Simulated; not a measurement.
The following input was run with an electronic-structure code.

```yaml
crystal:
  lattice:
    - [23.9, 0.0, 0.0]
    - [0.0, 12.2, 0.0]
    - [0.0, 0.0, 3.6855186559]
  atoms:
    - { symbol: Zr, position: [0.232907717, 0.5, 0.5] }
    - { symbol: Zr, position: [0.3664538585, 0.5, 0.0] }
    - { symbol: Zr, position: [0.5, 0.5, 0.5] }
    - { symbol: Zr, position: [0.6335461415, 0.5, 0.0] }
    - { symbol: Zr, position: [0.767092283, 0.5, 0.5] }
    - { symbol: S, position: [0.1883923365, 0.6187036875, 1.0], spin: 1.0 }
    - { symbol: S, position: [0.321938478, 0.6187036875, 0.5] }
    - { symbol: S, position: [0.4554846195, 0.6187036875, 0.0] }
    - { symbol: S, position: [0.589030761, 0.6187036875, 0.5] }
    - { symbol: S, position: [0.7225769025, 0.6187036875, 0.0] }
    - { symbol: S, position: [0.2774230975, 0.3812963125, 0.0] }
    - { symbol: S, position: [0.410969239, 0.3812963125, 0.5] }
    - { symbol: S, position: [0.5445153805, 0.3812963125, 0.0] }
    - { symbol: S, position: [0.678061522, 0.3812963125, 0.5] }
    - { symbol: S, position: [0.8116076635, 0.3812963125, 0.0], spin: -1.0 }
basis:
  ecutwfc: 420
kpoints:
  mp_grid: { grid: [1, 1, 15] }
hamiltonian:
  xc: pbe
scf:
  occupations: { method: gaussian, width: 0.05 }
  lower_state_search: "off"
output:
  forces: true
  stress: true
  eigenvalues: true
  populations: true
  write_density: true
  write_potential: true
  elf: true
  volumetric_format: npy
magnetization:
  spin_polarized: true
relax:
  adjacent_minimum: "off"
  f_tol: 0.02
  max_steps: 45
  cell: { fix: [a, b, alpha, beta, gamma], stress_tol: 0.03 }
```

Run as
```bash
dft run input.yaml --threads 4 --pin off --max-ram 11264MiB --backend cpu --events-out ev --progress --plain --runs-dir out
```

Level of theory: DFT PBE, scalar-relativistic, plane waves, PAW.

Part of what the program printed, abridged (iterations and final results):

```
SCF iter   1: F=—  HF=-29966.096736 eV  |F-HF|=—  |Δ(HF+E_count)|=         —  Δρ=1.63e-2 (↑1.63e-2 ↓1.63e-2) dr2=1.97e1  dr2_m=3.05e-1  M=0.000 μB ∫|m|=0.456 μB  β_m=0.30  ethr=3.10e-3  ⟨swp⟩=7.6  Hψ=5553  notcnv=0  defer=4
spin=Collinear: Resta preconditioning applied to the charge; magnetization (m = ρ↑ − ρ↓) channel mixes plain (no charge-response kernel on spin).
SCF iter   2: F=—  HF=-29961.869455 eV  |F-HF|=—  |Δ(HF+E_count)|=    4.23e0  Δρ=8.81e-3 (↑8.81e-3 ↓8.81e-3) dr2=4.39e0  dr2_m=1.45e-1  M=0.000 μB ∫|m|=0.490 μB  β_m=0.30  ethr=3.10e-3  ⟨swp⟩=3.0  Hψ=2216  notcnv=0  defer=166
SCF iter   3: F=—  HF=-29960.934691 eV  |F-HF|=—  |Δ(HF+E_count)|=   9.35e-1  Δρ=4.97e-3 (↑4.97e-3 ↓4.97e-3) dr2=8.58e-1  dr2_m=7.98e-2  M=0.000 μB ∫|m|=0.408 μB  β_m=0.30  ethr=3.10e-3  ⟨swp⟩=2.0  Hψ=1660  notcnv=0  defer=166
SCF iter   4: F=—  HF=-29960.861161 eV  |F-HF|=—  |Δ(HF+E_count)|=   7.35e-2  Δρ=2.89e-3 (↑2.89e-3 ↓2.89e-3) dr2=1.38e-1  dr2_m=4.53e-2  M=0.000 μB ∫|m|=0.328 μB  β_m=0.30  ethr=7.15e-4  ⟨swp⟩=2.4  Hψ=1798  notcnv=0  defer=164
SCF iter   5: F=—  HF=-29960.891659 eV  |F-HF|=—  |Δ(HF+E_count)|=   3.05e-2  Δρ=1.84e-3 (↑1.84e-3 ↓1.84e-3) dr2=3.22e-2  dr2_m=2.57e-2  M=0.000 μB ∫|m|=0.271 μB  β_m=0.30  ethr=1.15e-4  ⟨swp⟩=2.0  Hψ=1756  notcnv=0  defer=170
SCF iter   6: F=—  HF=-29960.907754 eV  |F-HF|=—  |Δ(HF+E_count)|=   1.61e-2  Δρ=1.26e-3 (↑1.26e-3 ↓1.26e-3) dr2=6.68e-3  dr2_m=1.50e-2  M=0.000 μB ∫|m|=0.218 μB  β_m=0.30  ethr=2.68e-5  ⟨swp⟩=2.0  Hψ=1706  notcnv=0  defer=170
SCF iter   7: F=—  HF=-29960.915361 eV  |F-HF|=—  |Δ(HF+E_count)|=   7.61e-3  Δρ=9.59e-4 (↑9.59e-4 ↓9.59e-4) dr2=1.14e-3  dr2_m=8.79e-3  M=0.000 μB ∫|m|=0.180 μB  β_m=0.30  ethr=5.57e-6  ⟨swp⟩=2.0  Hψ=1554  notcnv=0  defer=170
Mixer restart at iter 7: flushing history
spin-set hold released at iteration 7 (site moments contracting): the magnetisation degrees of freedom join the quasi-Newton model from the next iteration; the mixer history was flushed
SCF iter   8: F=—  HF=-29960.919926 eV  |F-HF|=—  |Δ(HF+E_count)|=   4.57e-3  Δρ=7.40e-4 (↑7.40e-4 ↓7.40e-4) dr2=4.55e-4  dr2_m=5.26e-3  M=0.000 μB ∫|m|=0.147 μB  β_m=0.65  ethr=9.53e-7  ⟨swp⟩=2.0  Hψ=1602  notcnv=0  defer=170
SCF iter   9: F=—  HF=-29960.927934 eV  |F-HF|=—  |Δ(HF+E_count)|=   8.01e-3  Δρ=2.51e-4 (↑2.51e-4 ↓2.51e-4) dr2=6.97e-3  dr2_m=2.12e-4  M=0.000 μB ∫|m|=0.046 μB  β_m=0.49  ethr=3.80e-7  ⟨swp⟩=3.0  Hψ=2470  notcnv=0  defer=170
SCF iter  10: F=—  HF=-29960.927162 eV  |F-HF|=—  |Δ(HF+E_count)|=   7.72e-4  Δρ=7.79e-5 (↑7.79e-5 ↓7.79e-5) dr2=2.02e-5  dr2_m=5.71e-5  M=0.000 μB ∫|m|=0.025 μB  β_m=0.67  ethr=3.80e-7  ⟨swp⟩=3.0  Hψ=2110  notcnv=0  defer=170
SCF iter  11: F=—  HF=-29960.927193 eV  |F-HF|=—  |Δ(HF+E_count)|=   3.16e-5  Δρ=3.79e-5 (↑3.79e-5 ↓3.79e-5) dr2=3.84e-5  dr2_m=1.24e-5  M=0.000 μB ∫|m|=0.013 μB  β_m=0.70  ethr=1.68e-8  ⟨swp⟩=3.0  Hψ=2496  notcnv=0  defer=170
SCF iter  12: F=—  HF=-29960.927222 eV  |F-HF|=—  |Δ(HF+E_count)|=   2.83e-5  Δρ=1.13e-5 (↑1.13e-5 ↓1.13e-5) dr2=1.31e-5  dr2_m=9.52e-7  M=0.000 μB ∫|m|=0.004 μB  β_m=0.61  ethr=1.68e-8  ⟨swp⟩=2.2  Hψ=1964  notcnv=0  defer=170
SCF iter  13: F=—  HF=-29960.927222 eV  |F-HF|=—  |Δ(HF+E_count)|=   4.92e-7  Δρ=6.34e-6 (↑6.34e-6 ↓6.33e-6) dr2=2.09e-6  dr2_m=2.98e-7  M=0.000 μB ∫|m|=0.002 μB  β_m=0.54  ethr=1.09e-8  ⟨swp⟩=2.0  Hψ=1526  notcnv=0  defer=170
SCF iter  14: F=-29960.927223 eV  HF=-29960.927223 eV  |F-HF|=1.19e-7  |Δ(HF+E_count)|=   3.13e-7  Δρ=3.07e-6 (↑3.07e-6 ↓3.07e-6) dr2=5.59e-8  dr2_m=8.74e-8  M=0.000 μB ∫|m|=0.001 μB  β_m=0.77  ethr=8.33e-11  ⟨swp⟩=17.6  Hψ=11001  notcnv=0
SCF iter  15: F=-29960.927223 eV  HF=-29960.927223 eV  |F-HF|=2.21e-8  |Δ(HF+E_count)|=   2.27e-7  Δρ=7.28e-7 (↑7.26e-7 ↓7.28e-7) dr2=3.12e-8  dr2_m=3.24e-9  M=0.000 μB ∫|m|=0.000 μB  β_m=0.66  ethr=4.66e-11  ⟨swp⟩=7.0  Hψ=7869  notcnv=0
SCF iter  16: F=-29960.927223 eV  HF=-29960.927223 eV  |F-HF|=4.95e-10  |Δ(HF+E_count)|=   1.71e-9  Δρ=1.97e-7 (↑1.97e-7 ↓1.97e-7) dr2=1.37e-9  dr2_m=2.68e-10  M=0.000 μB ∫|m|=0.000 μB  β_m=0.65  ethr=2.60e-11  ⟨swp⟩=7.0  Hψ=7308  notcnv=0
SCF iter  17: F=-29960.927223 eV  HF=-29960.927223 eV  |F-HF|=2.91e-11  |Δ(HF+E_count)|=  4.29e-10  Δρ=7.53e-8 (↑7.53e-8 ↓7.51e-8) dr2=8.61e-11  dr2_m=4.75e-11  M=0.000 μB ∫|m|=0.000 μB  ethr=1.14e-12  ⟨swp⟩=5.0  Hψ=6310  notcnv=0
WARN: the starting moments were not kept: the SCF closed with an absolute magnetisation of 1.8e-5 μB, where they sum to 2 μB in size (2 sites). That is at most 0.1 of that sum. Measured as dr2_m measures the in/out step, that magnetisation stands 8.8e-12 eV from none, at or under the dr2_threshold of 1.0e-7 eV: it is no larger than a step whose dr2_m would equal this threshold. The system may hold no moment; this SCF shows only that its start led to no more than that. To try another start: raise the starting moments (crystal.atoms[].spin, magnetization.per_species, magnetization.initial_magnetization, or on a non-collinear deck that types none of these the spinor_matrix: blocks that start it ...
SCF 1 converged in 17 iterations: F = -29960.927223 eV  dr2 = 8.61e-11
relax step   1: F+E_penalty+E_count = -29960.92722279 eV  Δ(F+E_penalty+E_count) = +0.000e0 eV  max|allowed force component| = 2.336e0 eV/Å  Δτ_max = 0.0000 Å  P = -0.705 GPa  Ω = 1074.624 Å³  fix = [a, b, alpha, beta, gamma]  reactions: a -0.541, b -0.669 GPa; gamma -0.080 GPa/rad (17 SCF iters, dr2 threshold 1.00e-7 eV, accepted)
Crystal: 15 atoms, lattice volume = 1067.135 Å³
Basis set: ecut = 420 eV, 20795 PW (Γ), exchange–correlation on 320×180×50 points (8 copies of the dense FFT grid, shifted against one another)
Initial density: handed on by an earlier stage of this run
Starting moments: Σ|m| = 2 μB on 2 of 15 sites; this step starts from the density that it was given
Initial wavefunctions: those handed on with the density
SCF iter   1: F=—  HF=-29961.677485 eV  |F-HF|=—  |Δ(HF+E_count)|=         —  Δρ=3.13e-3 (↑3.13e-3 ↓3.13e-3) dr2=7.04e-1  dr2_m=1.42e-2  M=0.000 μB ∫|m|=0.101 μB  β_m=0.30  ethr=5.67e-4  ⟨swp⟩=1.2  Hψ=5744  notcnv=0
spin=Collinear: Resta preconditioning applied to the charge; magnetization (m = ρ↑ − ρ↓) channel mixes plain (no charge-response kernel on spin).
SCF iter   2: F=—  HF=-29961.589746 eV  |F-HF|=—  |Δ(HF+E_count)|=   8.77e-2  Δρ=2.04e-3 (↑2.04e-3 ↓2.04e-3) dr2=1.07e-1  dr2_m=7.93e-3  M=0.000 μB ∫|m|=0.079 μB  β_m=0.37  ethr=5.67e-4  ⟨swp⟩=3.0  Hψ=1810  notcnv=0
SCF iter   3: F=—  HF=-29961.591608 eV  |F-HF|=—  |Δ(HF+E_count)|=   1.86e-3  Δρ=1.15e-3 (↑1.15e-3 ↓1.15e-3) dr2=3.10e-2  dr2_m=3.04e-3  M=0.000 μB ∫|m|=0.052 μB  β_m=0.51  ethr=8.90e-5  ⟨swp⟩=2.0  Hψ=1990  notcnv=0
SCF iter   4: F=—  HF=-29961.597447 eV  |F-HF|=—  |Δ(HF+E_count)|=   5.84e-3  Δρ=2.23e-4 (↑2.23e-4 ↓2.23e-4) dr2=1.90e-3  dr2_m=1.76e-4  M=0.000 μB ∫|m|=0.015 μB  β_m=0.61  ethr=2.58e-5  ⟨swp⟩=2.0  Hψ=2096  notcnv=0
   ...
SCF iter   5: F=—  HF=-29961.817833 eV  |F-HF|=—  |Δ(HF+E_count)|=   1.96e-7  Δρ=3.24e-6 (↑3.24e-6 ↓3.24e-6) dr2=4.21e-7  dr2_m=1.04e-8  M=0.000 μB ∫|m|=0.000 μB  β_m=0.55  ethr=6.31e-9  ⟨swp⟩=2.0  Hψ=1662  notcnv=0
SCF iter   6: F=-29961.817834 eV  HF=-29961.817834 eV  |F-HF|=4.39e-9  |Δ(HF+E_count)|=   1.36e-7  Δρ=1.32e-6 (↑1.32e-6 ↓1.32e-6) dr2=7.70e-8  dr2_m=1.69e-9  M=0.000 μB ∫|m|=0.000 μB  β_m=0.58  ethr=7.06e-11  ⟨swp⟩=12.2  Hψ=9264  notcnv=0
SCF iter   7: F=-29961.817834 eV  HF=-29961.817834 eV  |F-HF|=1.70e-9  |Δ(HF+E_count)|=   2.61e-8  Δρ=5.05e-7 (↑5.05e-7 ↓5.05e-7) dr2=1.32e-8  dr2_m=2.47e-10  M=0.000 μB ∫|m|=0.000 μB  β_m=0.59  ethr=6.42e-11  ⟨swp⟩=6.1  Hψ=7484  notcnv=0
SCF iter   8: F=-29961.817834 eV  HF=-29961.817834 eV  |F-HF|=2.18e-11  |Δ(HF+E_count)|=   4.29e-9  Δρ=1.74e-7 (↑1.74e-7 ↓1.74e-7) dr2=1.69e-9  dr2_m=2.91e-11  M=0.000 μB ∫|m|=0.000 μB  ethr=1.10e-11  ⟨swp⟩=6.0  Hψ=6888  notcnv=0
the starting moments were not kept: the SCF closed with an absolute magnetisation of 7.8e-6 μB, where they sum to 2 μB in size (2 sites). That is at most 0.1 of that sum. Measured as dr2_m measures the in/out step, that magnetisation stands 4.0e-12 eV from none, at or under the dr2_threshold of 8.5e-8 eV: it is no larger than a step whose dr2_m would equal this threshold.
SCF 7 converged in 8 iterations: F = -29961.817834 eV  dr2 = 1.69e-9
relax step   7: F+E_penalty+E_count = -29961.81783356 eV  Δ(F+E_penalty+E_count) = -3.173e-4 eV  max|allowed force component| = 8.526e-3 eV/Å  Δτ_max = 0.0055 Å  P = -0.002 GPa  Ω = 1063.745 Å³  energy of the carried Pulay correction = +3.278e-4 eV  fix = [a, b, alpha, beta, gamma]  reactions: a -0.004, b -0.001 GPa; gamma +0.002 GPa/rad (8 SCF iters, dr2 threshold 8.48e-8 eV, accepted)
Initial wavefunctions: pseudopotential atomic-orbital guess (no wavefunctions were taken with the density)
SCF iter   1: F=—  HF=-29961.817591 eV  |F-HF|=—  |Δ(HF+E_count)|=         —  Δρ=3.40e-6 (↑3.40e-6 ↓3.40e-6) dr2=8.98e-8  dr2_m=2.92e-11  M=0.000 μB ∫|m|=0.000 μB  β_m=0.30  ethr=1.16e-6  ⟨swp⟩=3.4  Hψ=8132  notcnv=0
spin=Collinear: Resta preconditioning applied to the charge; magnetization (m = ρ↑ − ρ↓) channel mixes plain (no charge-response kernel on spin).
SCF iter   2: F=—  HF=-29961.817479 eV  |F-HF|=—  |Δ(HF+E_count)|=   1.12e-4  Δρ=2.31e-6 (↑2.31e-6 ↓2.31e-6) dr2=4.27e-8  dr2_m=1.75e-11  M=0.000 μB ∫|m|=0.000 μB  β_m=0.34  ethr=7.48e-11  ⟨swp⟩=4.1  Hψ=3872  notcnv=0
SCF iter   3: F=—  HF=-29961.817479 eV  |F-HF|=—  |Δ(HF+E_count)|=   4.11e-8  Δρ=1.56e-6 (↑1.56e-6 ↓1.56e-6) dr2=1.17e-8  dr2_m=1.01e-11  M=0.000 μB ∫|m|=0.000 μB  β_m=0.54  ethr=3.56e-11  ⟨swp⟩=2.5  Hψ=1608  notcnv=0
SCF iter   4: F=—  HF=-29961.817479 eV  |F-HF|=—  |Δ(HF+E_count)|=   4.08e-8  Δρ=3.11e-7 (↑3.11e-7 ↓3.11e-7) dr2=2.04e-9  dr2_m=1.32e-12  M=0.000 μB ∫|m|=0.000 μB  β_m=0.53  ethr=9.76e-12  ⟨swp⟩=2.0  Hψ=2092  notcnv=0
SCF iter   5: F=—  HF=-29961.817479 eV  |F-HF|=—  |Δ(HF+E_count)|=   1.31e-9  Δρ=1.01e-7 (↑1.01e-7 ↓1.01e-7) dr2=8.25e-10  dr2_m=3.52e-13  M=0.000 μB ∫|m|=0.000 μB  β_m=0.48  ethr=1.70e-12  ⟨swp⟩=2.0  Hψ=1638  notcnv=0
SCF iter   6: F=—  HF=-29961.817479 eV  |F-HF|=—  |Δ(HF+E_count)|=  6.55e-11  Δρ=5.31e-8 (↑5.31e-8 ↓5.30e-8) dr2=1.10e-10  dr2_m=1.43e-13  M=0.000 μB ∫|m|=0.000 μB  β_m=0.60  ethr=1.00e-12  ⟨swp⟩=2.0  Hψ=1324  notcnv=0
SCF iter   7: F=-29961.817479 eV  HF=-29961.817479 eV  |F-HF|=5.82e-11  |Δ(HF+E_count)|=  7.28e-12  Δρ=2.43e-8 (↑2.43e-8 ↓2.43e-8) dr2=2.60e-11  dr2_m=3.57e-14  M=0.000 μB ∫|m|=0.000 μB  ethr=1.00e-12  ⟨swp⟩=7.2  Hψ=5656  notcnv=0
the starting moments were not kept: the SCF closed with an absolute magnetisation of 3.7e-7 μB, where they sum to 2 μB in size (2 sites). That is at most 0.1 of that sum. Measured as dr2_m measures the in/out step, that magnetisation stands 7.8e-15 eV from none, at or under the dr2_threshold of 5.4e-11 eV: it is no larger than a step whose dr2_m would equal this threshold.
SCF 8 converged in 7 iterations: F = -29961.817479 eV  dr2 = 2.60e-11
WARN: The output density's exchange-correlation potential varies sharply where the density is thin. Do not read a vacuum level from v_tot or v_xc, or from such a field of the output density. On a cell that repeats whose density bears no net charge and no dipole along the vacuum's axis use v_es (v_loc + v_h of the components); under efield.dipole_correction with no amplitude use v_es + v_field, which holds any external_charges[].barrier, or the levels of the report's work_function block, which leave it out; under a non-zero efield.amplitude the vacuum is tilted and has no level; on a cell that repeats and bears such a dipole with no correction it is tilted too, and efield.dipole_correction wi ...
SCF converged after 7 iterations
Magnetization: 0.0000 μB (60.0000 up, 60.0000 down)
Absolute magnetization: 0.0000 μB (∫|ρ↑−ρ↓|, with the PAW one-centre terms)
Spin contamination: 0.0000 ħ² per cell (⟨S²⟩ above its minimum at these occupations)
Per-site moments (μB) at R_I (Å): [(-3.11390990e-8, 1.00859362), (-2.56387482e-9, 1.03887006), (0.0, 1.05750450), (2.54679350e-9, 1.03887003), (3.17032223e-8, 1.00859359), (4.42585110e-8, 1.00859362), (6.87140235e-9, 1.01674753), (0.0, 1.05750450), (0.0, 1.05120929), (-8.61627321e-9, 1.03887003), (8.48858187e-9, 1.03887006), (0.0, 1.05120927), (0.0, 1.05750451), (-6.97858472e-9, 1.01674757), (-4.48777002e-8, 1.00859359)]
Free energy (F): -29961.817479 eV
Harris-Foulkes:  -29961.817479 eV  (|F-HF|=5.82e-11)
Internal energy: -29961.817479 eV  (E = F + TS)
E sigma→0 (E₀):  -29961.817479 eV
Fermi energy:    -1.677884 eV
--- Per-component energies (eV) ---
  E_band       = -1895.633712
  E_kinetic    = 2727.146927
  E_local      = -35925.125570  (includes V_loc(G=0)·N_el)
  E_nonlocal   = 674.303823
  E_hartree    = 16451.889196
  E_xc         = -1780.482994
  E_vxc        = -1829.318695  (∫ρ·V_xc dr)
  E_paw        = -20769.451321  (= ΣΔE_a)
  E_vpaw       = -446.418431  (= ΣTr[D̂ρ^β])
  E_aug_tail   = 0.000134  (compensation charges beyond the density's cutoff)
  E_ewald      = 8659.902327
  E_smearing   =  0.000000  (= −TS)
--- Forces (eV/Å), atoms counted from 1 ---
  atom   1  Zr     0.00852585    -0.00188441     0.00000000
  atom   2  Zr     0.00238517     0.00315386     0.00000000
  atom   3  Zr     0.00000161    -0.00000075     0.00000000
  atom   4  Zr    -0.00237537    -0.00315629     0.00000000
  atom   5  Zr    -0.00854100     0.00188843     0.00000000
  atom   6  S     -0.00173215     0.00171813     0.00000000
  atom   7  S     -0.00431943    -0.00111726     0.00000000
  atom   8  S     -0.00332496    -0.00165251     0.00000000
  atom   9  S     -0.00045799    -0.00128049     0.00000000
  atom  10  S      0.00411859    -0.00003787     0.00000000
  atom  11  S     -0.00411325     0.00004268     0.00000000
  atom  12  S      0.00046032     0.00128168     0.00000000
  atom  13  S      0.00332663     0.00165102     0.00000000
  atom  14  S      0.00431352     0.00111151     0.00000000
  atom  15  S      0.00173245    -0.00171786     0.00000000
--- Stress (GPa, compression-positive) ---
       -0.003678      -0.002059       0.000000
       -0.002059      -0.001186       0.000000
        0.000000       0.000000       0.000231
  P = ⅓ Tr σ = -0.0015 GPa (-0.015 kbar)
--- Band table (eV; the first three rows and the last of 16) ---
  k-point 0 ↑: bands = ["-51.0787", "-51.0732", "-51.0662", "-50.6605", "-50.6605", "-29.2103", "-29.1331", "-29.1277", "-29.0958", "-29.0914", "-29.0424", "-29.0340", "-29.0337", "-28.9948", "-28.8063", "-28.8060", "-28.6857", "-28.6852", "-28.5591", "-28.5591", "-14.4902", "-14.2147", "-13.8373", "-13.6582", "-13.6131", "-13.5107", "-13.4901", "-13.3605", "-12.7199", "-12.7140", "-6.1955", "-5.7778", "-5.6830", "-5.3428", "-5.2584", "-5.1401", "-5.0123", "-4.8712", "-4.7677", "-4.6957", "-4.5836", "-4.5228", "-4.4717", "-4.3250", "-4.1194", "-4.1054", "-3.9957", "-3.6143", "-3.3972", "-3.1835", "-3.1268", "-2.9328", "-2.9009", "-2.8050", "-2.8030", "-2.5642", "-2.5343", "-2.4696", "-2.4006 ...
  k-point 1 ↑: bands = ["-51.0781", "-51.0728", "-51.0659", "-50.6600", "-50.6600", "-29.2077", "-29.1320", "-29.1259", "-29.0958", "-29.0909", "-29.0500", "-29.0479", "-29.0282", "-29.0025", "-28.8056", "-28.8054", "-28.6843", "-28.6839", "-28.5676", "-28.5676", "-14.4573", "-14.1854", "-13.8127", "-13.6466", "-13.5970", "-13.5044", "-13.4890", "-13.3671", "-12.7221", "-12.7168", "-6.1469", "-5.7372", "-5.6403", "-5.3154", "-5.2466", "-5.1680", "-4.9894", "-4.9302", "-4.7867", "-4.7280", "-4.6459", "-4.4915", "-4.4202", "-4.3065", "-4.1859", "-4.1653", "-3.9176", "-3.5687", "-3.4026", "-3.2922", "-3.2087", "-3.1578", "-2.8774", "-2.8574", "-2.7589", "-2.7333", "-2.6295", "-2.5175", "-2.4758 ...
  k-point 2 ↑: bands = ["-51.0765", "-51.0716", "-51.0650", "-50.6588", "-50.6588", "-29.2005", "-29.1298", "-29.1208", "-29.0966", "-29.0905", "-29.0708", "-29.0706", "-29.0277", "-29.0229", "-28.8037", "-28.8036", "-28.6806", "-28.6804", "-28.5916", "-28.5915", "-14.3624", "-14.1018", "-13.7468", "-13.6233", "-13.5674", "-13.4756", "-13.4746", "-13.3819", "-12.7267", "-12.7227", "-6.0074", "-5.6237", "-5.5298", "-5.2872", "-5.2407", "-5.2162", "-5.0438", "-4.9673", "-4.8302", "-4.7737", "-4.6696", "-4.4230", "-4.3481", "-4.2883", "-4.2828", "-4.2222", "-3.8642", "-3.7376", "-3.6745", "-3.4026", "-3.3355", "-3.3059", "-3.2377", "-3.0974", "-2.9899", "-2.7215", "-2.6528", "-2.6500", "-2.4295 ...
  k-point 7 ↓: bands = ["-51.0634", "-51.0632", "-51.0614", "-50.6502", "-50.6502", "-29.2463", "-29.2227", "-29.2162", "-29.0979", "-29.0866", "-29.0802", "-29.0763", "-29.0644", "-29.0621", "-28.7927", "-28.7926", "-28.7510", "-28.7508", "-28.6530", "-28.6530", "-13.7649", "-13.6515", "-13.6309", "-13.4855", "-13.3912", "-13.3667", "-13.2239", "-13.1620", "-12.5820", "-12.5818", "-6.2382", "-6.2068", "-5.8634", "-5.7286", "-5.4594", "-5.2078", "-5.0924", "-5.0847", "-4.7079", "-4.5818", "-4.5371", "-4.4157", "-4.3923", "-4.3229", "-4.3062", "-4.1807", "-4.1289", "-4.0136", "-3.9485", "-3.8888", "-3.8473", "-3.6916", "-3.5320", "-3.4116", "-3.3163", "-3.2657", "-2.9901", "-2.9882", "-2.6703 ...
--- Relaxed structure (7 steps of the walk, 7 accepted, 1 SCFs on fresh bases) ---
  F+E_penalty+E_count = -29961.81747903 eV   max|allowed force component| = 8.541e-3 eV/Å   (the final SCF, on the basis selected at the relaxed cell)
  cell:  # Å, volume = 1063.7447 Å³
    - [23.9, -4.43127689e-112, 0.0]
    - [-2.26199071e-112, 12.2, 0.0]
    - [0.0, 0.0, 3.64820859]
  atoms:
    - { symbol: Zr, position: [0.23578996, 0.52915629, 0.50000000] }
    - { symbol: Zr, position: [0.36584950, 0.49809976, 0.0] }
    - { symbol: Zr, position: [0.49999995, 0.50000000, 0.50000000] }
    - { symbol: Zr, position: [0.63415044, 0.50190022, 0.0] }
    - { symbol: Zr, position: [0.76421012, 0.47084369, 0.50000000] }
    - { symbol: S, position: [0.17836312, 0.60095492, 1.00000000] }
    - { symbol: S, position: [0.32513099, 0.63008432, 0.50000000] }
    - { symbol: S, position: [0.45544623, 0.61909415, 0.0] }
    - { symbol: S, position: [0.58969343, 0.61891431, 0.50000000] }
    - { symbol: S, position: [0.72497165, 0.60658375, 0.0] }
    - { symbol: S, position: [0.27502832, 0.39341612, 0.0] }
    - { symbol: S, position: [0.41030649, 0.38108565, 0.50000000] }
    - { symbol: S, position: [0.54455369, 0.38090587, 0.0] }
    - { symbol: S, position: [0.67486906, 0.36991577, 0.50000000] }
    - { symbol: S, position: [0.82163698, 0.39904510, 0.0] }
--- Löwdin populations: 15 sites ---
  site symbol q [e]    m [muB]
     0     Zr     11.1435     0.0000
     1     Zr     11.1905     0.0000
     2     Zr     11.1836     0.0000
     3     Zr     11.1905     0.0000
     4     Zr     11.1435     0.0000
     5      S      6.3568     0.0000
     6      S      6.3131     0.0000
     7      S      6.3487     0.0000
     8      S      6.3235     0.0000
     9      S      6.3925     0.0000
    10      S      6.3925     0.0000
    11      S      6.3235     0.0000
    12      S      6.3487     0.0000
    13      S      6.3131     0.0000
    14      S      6.3568     0.0000
  spilling = 0.005660 (of n_electrons = 120.000000)
```

The relaxation met its thresholds.

It took 4.5 min on 4 threads of Intel(R) Xeon(R) 6975P-C (Granite Rapids), on a shared host, peak memory 2.6 GiB.